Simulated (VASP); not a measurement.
# SrO in VASP: relaxation of the atoms with r2SCAN

Aim: the relaxation of the atoms of SrO with r2SCAN.

All numbers are computed with VASP 6.6.1; they aren't measurements. Logs are shortened: lines on timing, memory, paths and dates and some standing lists are left out, and cuts for length are marked.

**1. Starting point**

The cell holds a slab with vacuum, 10 atoms: a = 3.654 Å, b = 5.168 Å, c = 21.309 Å, α = 90.00°, β = 90.00°, γ = 90.00°.

The cell was built by a generator and needn't be a form met in nature.

**2. Relaxation of the atoms, r2SCAN**

Contents of INCAR:

```
PREC = Accurate
ENCUT = 520
EDIFF = 1E-6
ISMEAR = 0
SIGMA = 0.03
LREAL = F
LASPH = T
NELM = 120
ALGO = Normal
ISIF = 2
LWAVE = F
LCHARG = F
LDIPOL = T
IDIPOL = 3
DIPOL = 0.5 0.5 0.500
METAGGA = R2SCAN
LMIXTAU = T
IBRION = 2
NSW = 90
EDIFFG = -0.01
KPAR = 4
```

Contents of KPOINTS:

```
Automatic mesh
0
Gamma
  7 5 1
```

Contents of POSCAR:

```
SrO
1.0
    3.6543561400      0.0000000000      0.0000000000
    0.0000000000      5.1680400000      0.0000000000
    0.0000000000      0.0000000000     21.3086965700
Sr O
5 5
Direct
    0.0000000000      0.0000000000      0.3285043700
    0.5000000000      0.5000000000      0.4142510000
    1.0000000000      0.0000000000      0.5000023600
    0.5000000000      0.5000000000      0.5857490000
    1.0000000000      0.0000000000      0.6714956300
    0.0000000000      0.5000000000      0.3285043700
    0.5000000000      0.0000000000      0.4142510000
    0.0000000000      0.5000000000      0.5000023600
    0.5000000000      0.0000000000      0.5857490000
    1.0000000000      0.5000000000      0.6714956300
```

Potentials or basis: VASP PAW PBE potentials, release 64 (Sr_sv, O).

Started as:

```sh
$ cat potpaw_PBE.64/Sr_sv/POTCAR potpaw_PBE.64/O/POTCAR > POTCAR
$ mpirun -np 4 vasp_std > vasp.out
```

OUTCAR:

```text
PREC = Accurate
   ENCUT = 520
   EDIFF = 1E-6
   ISMEAR = 0
   LREAL = F
   LASPH = T
   NELM = 120
   ISIF = 2
   METAGGA = R2SCAN
   IBRION = 2
   NSW = 90
   EDIFFG = -0.01

 ion  position               nearest neighbor table
   1  0.000  0.000  0.329-   7 2.58   7 2.58   6 2.58   6 2.58   2 3.65   2 3.65   2 3.65   2 3.65
                             3 3.65
   2  0.500  0.500  0.414-   6 2.58   6 2.58   7 2.58   7 2.58   8 2.58   8 2.58   1 3.65   1 3.65
                             1 3.65   1 3.65   3 3.65   3 3.65   3 3.65   3 3.65   4 3.65
   3  0.000  0.000  0.500-   9 2.58   9 2.58   8 2.58   8 2.58   7 2.58   7 2.58   5 3.65   4 3.65
                             4 3.65   4 3.65   4 3.65   2 3.65   2 3.65   2 3.65   2 3.65   1 3.65
   4  0.500  0.500  0.586-  10 2.58  10 2.58   8 2.58   8 2.58   9 2.58   9 2.58   5 3.65   5 3.65
                             5 3.65   5 3.65   3 3.65   3 3.65   3 3.65   3 3.65   2 3.65
   5  0.000  0.000  0.671-   9 2.58   9 2.58  10 2.58  10 2.58   3 3.65   4 3.65   4 3.65   4 3.65
                             4 3.65
   6  0.000  0.500  0.329-   2 2.58   2 2.58   1 2.58   1 2.58
   7  0.500  0.000  0.414-   1 2.58   1 2.58   2 2.58   2 2.58   3 2.58   3 2.58
   8  0.000  0.500  0.500-   4 2.58   4 2.58   3 2.58   3 2.58   2 2.58   2 2.58
   9  0.500  0.000  0.586-   5 2.58   5 2.58   3 2.58   3 2.58   4 2.58   4 2.58
  10  0.000  0.500  0.671-   4 2.58   4 2.58   5 2.58   5 2.58

  LATTYP: Found a simple orthorhombic cell.
 ALAT       =     3.6543561400
 B/A-ratio  =     1.4142135583
 C/A-ratio  =     5.8310399298

  Lattice vectors:

 A1 = (   3.6543561400,   0.0000000000,   0.0000000000)
 A2 = (   0.0000000000,   5.1680400000,   0.0000000000)
 A3 = (   0.0000000000,   0.0000000000,  21.3086965700)

Analysis of symmetry for initial positions (statically):
=====================================================================
 Subroutine PRICEL returns:
 Original cell was already a primitive cell.

 Routine SETGRP: Setting up the symmetry group for a
 simple orthorhombic supercell.

 Subroutine GETGRP returns: Found  8 space group operations
 (whereof  8 operations were pure point group operations)
 out of a pool of  8 trial point group operations.

The static configuration has the point symmetry D_2h.

Analysis of symmetry for dynamics (positions and initial velocities):
=====================================================================
 Subroutine PRICEL returns:
 Original cell was already a primitive cell.

 Routine SETGRP: Setting up the symmetry group for a
 simple orthorhombic supercell.

 Subroutine GETGRP returns: Found  8 space group operations
 (whereof  8 operations were pure point group operations)
 out of a pool of  8 trial point group operations.

The dynamic configuration has the point symmetry D_2h.

[... 112 lines left out ...]
   NELECT =      80.0000    total number of electrons
   NUPDOWN=      -1.0000    fix difference up-down
   EMIN   =  10.00;   EMAX   =-10.00  energy-range for DOS
   EFERMI =   0.00;   METHOD = LEGACY
   ISMEAR =     0;   SIGMA  =   0.03  broadening in eV -4-tet -1-fermi 0-gaus
   EFERMI_NEDOS =   21; number of points for ismear=-14 and -15
   IALGO  =     38    algorithm
   IMIX   =      4    mixing-type and parameters
     AMIX     =   0.40;   BMIX     =  1.00
     AMIX_MAG =   1.60;   BMIX_MAG =  1.00
  volume/ion in A,a.u.               =      40.24       271.58
  Fermi-wavevector in a.u.,A,eV,Ry     =   0.955448  1.805534 12.420493  0.912880
  Thomas-Fermi vector in A             =   2.084286
   LORBIT       =      0    0 simple, 1 ext, 2 COOP (PROOUT), +10 PAW based schemes
   METAGGA = R2SCAN    functional components
   LHFCALC =     F    Hartree Fock is set to
   AEXX    =    0.0000 exact exchange contribution
   IVDW    =     0    specifies the selected vdW correction
   LEPSILON=     F    determine dielectric tensor
   LRPA    =     F    only Hartree local field effects (RPA)
 conjugate gradient relaxation of ions
 non-spin polarized calculation
 Gauss-broadening in eV      SIGMA  =   0.03
  energy-cutoff  :      520.00
  volume of cell :      402.43
 maximum number of plane-waves:     10860
 NGX is ok and might be reduce to    28
   NGX = 13   NGY = 19   NGZ = 79

--------------------------------------- Ionic step        1  -------------------------------------------

 number of electron      80.0000013 magnetization

 Free energy of the ion-electron system (eV)
  ---------------------------------------------------
  ext. energy  EPLUGINS =         0.00000000
  ---------------------------------------------------
  free energy    TOTEN  =      -131.71856806 eV

  energy without entropy =     -131.71856806  energy(sigma->0) =     -131.71856806

------------------------ aborting loop because EDIFF is reached ----------------------------------------

  FORCE on cell =-STRESS in cart. coord.  units (eV):
  Direction    XX          YY          ZZ          XY          YZ          ZX
  --------------------------------------------------------------------------------------
  -------------------------------------------------------------------------------------
  Total        1.7268454    -10.9671166     -4.5583635      0.0000000      0.0000000      0.0000000
  in kB        6.8749639    -43.6625828    -18.1478807      0.0000000      0.0000000      0.0000000
  external PRESSURE =     -18.3118332 kB  Pullay stress =       0.0000000 kB
[... 117 lines left out ...]
  energy  without entropy=     -132.0293966182  energy(sigma->0) =     -132.02939662

 vacuum level on the upper side and lower side of the slab       (xc-potential included)        -0.001         0.005

[... ionic steps 4 to 10 ...]

--------------------------------------- Ionic step       11  -------------------------------------------

 number of electron      80.0000007 magnetization

------------------------ aborting loop because EDIFF is reached ----------------------------------------
[... 85 lines left out ...]
--------------------------------------- Ionic step       13  -------------------------------------------

 number of electron      80.0000008 magnetization

 dipolmoment           0.000000      0.000000     -0.000744 electrons x Angstroem

 Free energy of the ion-electron system (eV)
  ---------------------------------------------------
  ext. energy  EPLUGINS =         0.00000000
  ---------------------------------------------------
  free energy    TOTEN  =      -132.06640666 eV

  energy without entropy =     -132.06640666  energy(sigma->0) =     -132.06640666

 E-fermi :  -0.7271     XC(G=0):  -5.0851

 val. band max:       -0.9008960259   @ k =   0.0000   0.0000   0.0000
 cond. band min:       1.1216969076   @ k =   0.0000   0.0000   0.0000
 fundamental gap:      2.0225929334
 Fermi energy:        -0.7271025973

 k-point     1 :       0.0000    0.0000    0.0000
  band No.  band energies     occupation
      1     -36.3400      2.00000
      2     -36.3327      2.00000
      3     -35.7427      2.00000
      4     -34.4383      2.00000
      5     -34.4222      2.00000
      6     -19.3097      2.00000
[... 640 lines left out ...]
  FREE ENERGIE OF THE ION-ELECTRON SYSTEM (eV)
  ---------------------------------------------------
  free  energy   TOTEN  =      -132.0664066567 eV

  energy  without entropy=     -132.0664066567  energy(sigma->0) =     -132.06640666

 reached required accuracy - stopping structural energy minimisation

 vacuum level on the upper side and lower side of the slab         2.246         2.253
```

OSZICAR:

```text
N       E                     dE             d eps       ncg     rms          rms(c)
DAV:   1     0.641946358596E+03    0.64195E+03   -0.38876E+04  1264   0.144E+03
DAV:   2    -0.765359688801E+02   -0.71848E+03   -0.69483E+03  1504   0.373E+02
DAV:   3    -0.168394469596E+03   -0.91859E+02   -0.91210E+02  1552   0.117E+02
[... 287 lines left out ...]
DAV:   6    -0.132066391513E+03   -0.31486E-04   -0.10547E-05  1192   0.224E-02    0.451E-03
DAV:   7    -0.132066399447E+03   -0.79333E-05   -0.52672E-06  1016   0.166E-02    0.291E-03
DAV:   8    -0.132066403108E+03   -0.36609E-05   -0.26562E-06   912   0.133E-02    0.117E-03
DAV:   9    -0.132066405737E+03   -0.26294E-05   -0.88526E-07   752   0.667E-03    0.412E-04
DAV:  10    -0.132066406657E+03   -0.91962E-06   -0.71368E-07   752   0.552E-03
  13 F= -.13206641E+03 E0= -.13206641E+03  d E =-.226456E-04
```

It took 38 min on 4 MPI ranks of Intel Xeon 6975P-C (Granite Rapids), shared host; peak memory 0.63 GiB.

Results:

```
Free energy                  : -132.0664 eV
Energy gained by relaxing    : 34.8 meV/atom
Ionic steps                  : 13
Largest force after relaxing : 0.007 eV/Å
Band gap on the k mesh       : 2.02 eV, direct
```

Forces on the atoms (eV/Å):
```
Sr   0.000  0.000  0.007
Sr   0.000  0.000 -0.002
Sr   0.000  0.000  0.000
Sr   0.000  0.000  0.002
Sr   0.000  0.000 -0.007
O    0.000  0.000 -0.002
O    0.000  0.000 -0.006
O    0.000  0.000  0.000
O    0.000  0.000  0.006
O    0.000  0.000  0.002
```

The path:
| step | energy change (eV) | largest force (eV/Å) | pressure (GPa) |
| --- | --- | --- | --- |
| 1 | 0.0000 | 0.9280 | -1.83 |
| 2 | -0.1898 | 0.6393 | -1.59 |
| 3 | -0.3108 | 0.4213 | -0.99 |
| 4 | -0.3350 | 0.1509 | -0.83 |
| 5 | -0.3353 | 0.1636 | -0.81 |
| 6 | -0.3409 | 0.1043 | -0.80 |
| 7 | -0.3439 | 0.0776 | -0.80 |
| 8 | -0.3453 | 0.0625 | -0.75 |
| 9 | -0.3475 | 0.0393 | -0.61 |
| 10 | -0.3476 | 0.0450 | -0.58 |
| 11 | -0.3475 | 0.0523 | -0.57 |
| 12 | -0.3478 | 0.0160 | -0.58 |
| 13 | -0.3478 | 0.0067 | -0.59 |

Final structure:
```yaml
crystal:
  lattice:
    - [3.65436, 0.00000, 0.00000]
    - [0.00000, 5.16804, 0.00000]
    - [0.00000, 0.00000, 21.30870]
  atoms:
    - { symbol: Sr, position: [0.00000, 0.00000, 0.33289] }
    - { symbol: Sr, position: [0.50000, 0.50000, 0.41173] }
    - { symbol: Sr, position: [0.00000, 0.00000, 0.50000] }
    - { symbol: Sr, position: [0.50000, 0.50000, 0.58827] }
    - { symbol: Sr, position: [0.00000, 0.00000, 0.66711] }
    - { symbol: O, position: [0.00000, 0.50000, 0.33686] }
    - { symbol: O, position: [0.50000, 0.00000, 0.40990] }
    - { symbol: O, position: [0.00000, 0.50000, 0.50000] }
    - { symbol: O, position: [0.50000, 0.00000, 0.59010] }
    - { symbol: O, position: [0.00000, 0.50000, 0.66314] }
```

Caveat: the PAW data sets were made with another functional, which shifts forces and pressure a little. r2SCAN opens gaps a little over a GGA but as a rule still falls short of measured ones.
